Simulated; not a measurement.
The elements of this relaxed trial crystal are hidden behind letters.

```
lattice vectors (Å)
   4.6259    0.0000    0.0000
  -2.3130    4.0062    0.0000
   0.0000    0.0000   22.7301
fractional positions
X 0.3333 0.6667 0.3330
Z 0.0000 0.0000 0.0033
Z 0.3333 0.6667 0.8337
Z 0.6667 0.3333 0.6641
Z 0.0000 0.0000 0.4945
Z 0.6667 0.3333 0.1730
Q 0.3333 0.6667 0.9594
Q 0.6667 0.3333 0.7898
Q 0.0000 0.0000 0.6203
Q 0.3333 0.6667 0.4509
Q 0.6667 0.3333 0.2990
Q 0.0000 0.0000 0.1290
```

All numbers below come from DFT PBE, scalar-relativistic, plane waves, PAW. Plane waves to 420 eV, a 12×12×2 mesh through Γ for the 12-atom cell and 0.02 eV Gaussian smearing; no spin polarisation.

* Space group: P3m1 (No. 156)
* Conventional cell: a = 4.626 Å, c = 22.730 Å
* Volume per atom: 35.10 Å³
* Density: 5.49 g/cm³
* Formation energy: −0.455 eV/atom
* Gap on the 12×12×2 mesh of the 12-atom cell: 0.57 eV

Energies are uncorrected and count from the elements' standard states at the same level.

**Question.** X is a d-block element of period 4, Z is a d-block element of period 5 and Q is a p-block element of period 5. Which elements are they?

**Answer.** X = Zn, Z = Cd, Q = Te, so the formula is ZnCd5Te6. Density times volume gives a mean mass of 5.49 × 35.10/1.6605 = 116.0 u per atom, and this set has 116.1 u. Around Zn lie 4 Te at 2.68–2.78 Å; Cd on its first site has 4 Te at 2.85–2.86 Å; Te on its first site has 4 Cd at 2.85–2.86 Å; 9 more sites not described. Other sets within the hints have nearly the same mass, so mass alone doesn't settle it; this one was computed.

Spin–orbit coupling, which can matter for Te, is left out. Kohn–Sham gaps at this level usually fall short of measured ones. The missing spin–orbit coupling can work the other way here. Symmetry constrained the relaxation, so the result can be a saddle point.

Wall time of the runs with 12 atoms in the input, where recorded: PBE single point, 13 s; PBE cell relaxation (2 runs), 1.7 to 7.4 min each. They ran on one thread of Intel Xeon 6975P-C (Granite Rapids). Launch command: `dft run input.yaml --threads 1 --pin off --max-ram 2560MiB --backend cpu --events-out ev --progress --plain --runs-dir out`. Each time covers all that its run computed. The hosts were shared, so the times are rough. The program was a development build.
